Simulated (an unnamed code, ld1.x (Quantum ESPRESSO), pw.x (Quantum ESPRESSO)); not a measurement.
**Equation-of-state test of one ultrasoft potential (Sr)**

ld1.x (Quantum ESPRESSO) 7.5 input, shortened:

```
&input
   title='Sr', zed=38., rel=1, dft='PBE', iswitch=3,
   config='[Kr] 4d0 5s1 5p1'
 /
 &inputp
   pseudotype=3, tm=.true., lloc=-2, rcloc=2.65,
   nlcc=.true., new_core_ps=.true., rcore=1.65,
   which_augfun='PSQ', rmatch_augfun_nc=.true.
 /
6
4S  1  0   2.00   0.00  1.85  2.15  0.0
5S  2  0   1.00   0.00  1.85  2.15  0.0
4P  2  1   6.00   0.00  2.35  2.90  0.0
5P  3  1   1.00   0.00  2.35  2.90  0.0
4D  3  2   0.00   0.00  2.40  2.80  0.0
4D  3  2   0.00   1.85  2.40  2.80  0.0
 &test
   configts(1)='4s2 4p6 4d0 5s1 5p1'
 /
```

Atomic tests: cutoffs needed: 15 Ry and 21 Ry (the cutoffs (Ry, on a coarse ladder) from which the occupation-weighted sum of valence levels, in a spherical-Bessel basis at the reference potential, stays within 10 and 1 mRy of its value at 400 Ry); ghost test: no extra level below or beside the all-electron valence levels (s, p, d, f tested) (spherical-Bessel basis up to 400 Ry, 20 bohr box); configuration tests: test run stopped at test 7 of 7 (negative rho), 1 before it not solved.

Crystal test: bcc Sr in pw.x 7.5, no spin, 10³ k-points, Fermi–Dirac smearing 0.01 Ry, cutoffs 40/320 Ry. The reference is all-electron LAPW (unnamed code) with the same functional, mesh and smearing; V0 and B0 come from Birch–Murnaghan fits to the pressures at five volumes. Errors are pseudo minus all-electron; Δ is the rms difference of the E(V) curves that follow from these fits, minima aligned, over ±6 % about the mean V0. Mesh and smearing are coarse, so the numbers serve the comparison and aren't converged zero-temperature values; the lattice is a test structure that the element need not adopt.

```csv
V (Å³/atom),P all-electron (GPa),P pseudo (GPa)
51.857,0.64,2.69
53.221,0.31,2.14
54.586,0.01,1.65
55.951,-0.27,1.21
57.315,-0.51,0.82
```

All-electron: a0 = 4.780 Å (V0 = 54.61 Å³/atom), B0 = 11.4 GPa.

Pseudopotential: mean pressure error (GPa): +1.67. The pressure does not cross zero within the volumes sampled, so no fit is given. This is a poor potential for the solid. Atomic configuration tests: test run stopped at test 7 of 7 (negative rho), 1 before it not solved.

Task: At the middle volume, how do free energy and pressure move when the wave cutoff is lowered (ecutrho held at 320 Ry)?

Result:

| cutoff (Ry) | shift of F (meV/atom) | shift of P (GPa) |
| --- | --- | --- |
| 18 | +36.8 | -0.18 |
| 24 | +6.8 | -0.08 |
| 32 | +2.3 | -0.00 |

The run at the middle volume (47 k-points, 18 iterations) took about 19 s on one core of a shared host (Neoverse-V2, 96 threads, 742 GiB, load 27).
